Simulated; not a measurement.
This AlH₃ structure is the end of a relaxation. The cell was found from a structure generator's guess, not taken from experiment.

The calculation used DFT PBE, scalar-relativistic, plane waves, PAW. Cutoff 420 eV, Γ-centred mesh, Gaussian smearing, no spin polarisation.

```yaml
crystal:
  lattice:
    - [5.53041, 0.00000, 0.00000]
    - [0.00000, 5.53041, 0.00000]
    - [0.00000, 0.00000, 5.53041]
  atoms:
    - { symbol: Al, position: [0.87500, 0.12500, 0.62500] }
    - { symbol: Al, position: [0.37500, 0.37500, 0.37500] }
    - { symbol: Al, position: [0.12500, 0.62500, 0.87500] }
    - { symbol: Al, position: [0.62500, 0.87500, 0.12500] }
    - { symbol: H, position: [0.62500, 0.29605, 0.54605] }
    - { symbol: H, position: [0.12500, 0.20395, 0.45395] }
    - { symbol: H, position: [0.04605, 0.87500, 0.70395] }
    - { symbol: H, position: [0.95395, 0.37500, 0.79605] }
    - { symbol: H, position: [0.79605, 0.95395, 0.37500] }
    - { symbol: H, position: [0.70395, 0.04605, 0.87500] }
    - { symbol: H, position: [0.20395, 0.45395, 0.12500] }
    - { symbol: H, position: [0.29605, 0.54605, 0.62500] }
    - { symbol: H, position: [0.45395, 0.12500, 0.20395] }
    - { symbol: H, position: [0.54605, 0.62500, 0.29605] }
    - { symbol: H, position: [0.87500, 0.70395, 0.04605] }
    - { symbol: H, position: [0.37500, 0.79605, 0.95395] }
```

Energies over the elements count from the elements' standard structures at the same level (H₂ as a molecule), with no fitted energy shifts.

Task: Find its symmetry and describe it.

Result: P4_132 (No. 213). Conventional cell: a = 5.530 Å. Al is surrounded by 6 H at 1.73 Å; H is surrounded by 2 Al at 1.73 Å.

Task: How far does it lie from the elements in energy?

Result: +0.056 eV/atom. The separate elements lie lower, so it is unstable against them.

Task: Is it a metal?

Result: No, the gap on the 4×4×4 mesh is 3.49 eV.

The last run used a 4×4×4 mesh for its 16-atom cell and Gaussian smearing of 0.02 eV. Kohn–Sham gaps at this level usually fall short of measured ones. With hydrogen, zero-point motion can shift formation energies by some tens of meV/atom. Symmetry constrained the relaxation, so the result can be a saddle point.

Wall-clock times with 16 atoms in the input, where recorded: PBE single point, 1.2 s; PBE cell relaxation, 2.6 s. They ran on 4 threads of Intel Xeon Platinum 8488C (Sapphire Rapids). Launch command: `dft run input.yaml --threads 4 --pin off --max-ram 8192MiB --backend cpu --events-out ev --progress --plain --runs-dir out`. The times give a sense of scale, and aren't a controlled comparison. The hosts were shared with other jobs. The program was a development build.
